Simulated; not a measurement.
## What a trial cell of Cu2Te relaxes into

These are results of DFT r2SCAN, scalar-relativistic, plane waves, PAW, not measurements. Cutoff 500 eV, Γ-centred k mesh, Gaussian smearing, no spin polarisation in the final step.

Cu2Te was placed on the 2H molybdenite structure type (P6_3/mmc, No. 194), with Te in place of Mo, Cu in place of S, at a guessed volume.

```
CELL_PARAMETERS angstrom
3.40230 0.00000 0.00000
-1.70115 2.94648 0.00000
0.00000 0.00000 13.23355
ATOMIC_POSITIONS crystal
Cu 0.33333 0.66667 0.62750
Cu 0.66667 0.33333 0.12750
Cu 0.33333 0.66667 0.87250
Cu 0.66667 0.33333 0.37250
Te 0.33333 0.66667 0.25000
Te 0.66667 0.33333 0.75000
```

Cell and atoms relax at zero pressure; the relaxation can't lower the symmetry of the start. After a coarse first stage the cell is made exact in the group found at 0.06 Å.

Energies over the elements count from the elements' standard structures at the same level, with no empirical corrections.

Q: Which crystal results?

A: It keeps P6_3/mmc (No. 194), but not the shape of the type it started on. Conventional cell: a = 4.213 Å, c = 7.543 Å. Cu is coordinated by 1 Cu at 2.43 Å, 1 Te at 2.56 Å, 3 Te at 2.72 Å and 3 Cu at 2.78 Å; Te is coordinated by 2 Cu at 2.56 Å and 6 Cu at 2.72 Å.

Space group P6_3/mmc (No. 194). a = 4.213 Å, b = 4.213 Å, c = 7.543 Å, α = 90.00°, β = 90.00°, γ = 120.00°
| atom | site | symmetry | x | y | z |
| --- | --- | --- | --- | --- | --- |
| Cu | 4f | 3m. | 0.3333 | 0.6667 | 0.5892 |
| Te | 2c | -6m2 | 0.3333 | 0.6667 | 0.2500 |

Q: What are its volume, energy, density and gap?

A: The volume per atom is 19.32 Å³ and the density is 7.30 g/cm³. The energy over the elements is 0.03 eV/atom and the gap on the 12×12×6 mesh is 0 eV (a metal).

The final run used a 12×12×6 mesh on its 6-atom cell and 0.10 eV smearing. For metals, differences of a few meV/atom aren't resolved. Spin–orbit coupling is left out. A structure relaxed within its symmetry needn't be a true minimum.

Time and hardware: 5 timed runs behind this took 11 s to 12 min of wall time each (median 37 s), on one thread (processor not recorded). Among them: r2SCAN single point, 37 s; r2SCAN cell relaxation (2 runs), 8.1 to 12 min each. Launch command of the longest: `dft run input.yaml --threads 1 --pin off --max-ram 2560MiB --backend cpu --events-out ev --progress --plain --runs-dir out`. Each time covers all that its run computed. The program was a development build.
